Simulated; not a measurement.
Is this AlIn2As3 stable against decomposition?

These are results of DFT PBE, scalar-relativistic, plane waves, PAW, not measurements. All cells share a 420 eV cutoff and Γ-centred k meshes spaced at most about 0.3 Å⁻¹ (about 0.25 or finer for metals, 2π included). No spin polarisation.

Energies over the elements count from the elements' standard structures at the same level, with no fitted energy shifts.

All energies are static (0 K, no zero-point motion). For metals, differences of a few meV/atom aren't resolved. The reference form of As is held partly by dispersion forces, which this level lacks.

The competitors are the elements and 2 reference phases of this chemical system (from databases or known types: AlAs, InAs), relaxed at the same level; other known phases may be missing.

The candidate was reached from: Al and In ordered on zinc blende sites.

```yaml
crystal:
  lattice:
    - [4.26282, 0.00000, 0.00000]
    - [-2.13141, 3.69171, 0.00000]
    - [0.00000, 0.00000, 10.46252]
  atoms:
    - { symbol: Al, position: [0.00000, 0.00000, 0.00013] }
    - { symbol: In, position: [0.33333, 0.66667, 0.67236] }
    - { symbol: In, position: [0.66667, 0.33333, 0.32625] }
    - { symbol: As, position: [0.00000, 0.00000, 0.76370] }
    - { symbol: As, position: [0.33333, 0.66667, 0.41785] }
    - { symbol: As, position: [0.66667, 0.33333, 0.06971] }
```

Task: Into what would it decompose?

Result: Its formation energy is -0.300 eV/atom. The lowest competing mixture at this composition is this:

```
phase      space group             source  share of atoms  ΔE_f (eV/atom)
 AlAs  F-43m (No. 216)                COD          0.3333          -0.487
 InAs  F-43m (No. 216)  Materials Project          0.6667          -0.244
```

The mixture lies at -0.325 eV/atom, and the candidate lies 25 meV/atom above it (26 meV/atom from unrounded values). The candidate matches no cell in the subsets of the Crystallography Open Database and the Materials Project at hand. Such a margin is small enough for a metastable phase. Whether it is a true minimum wasn't tested by phonons.
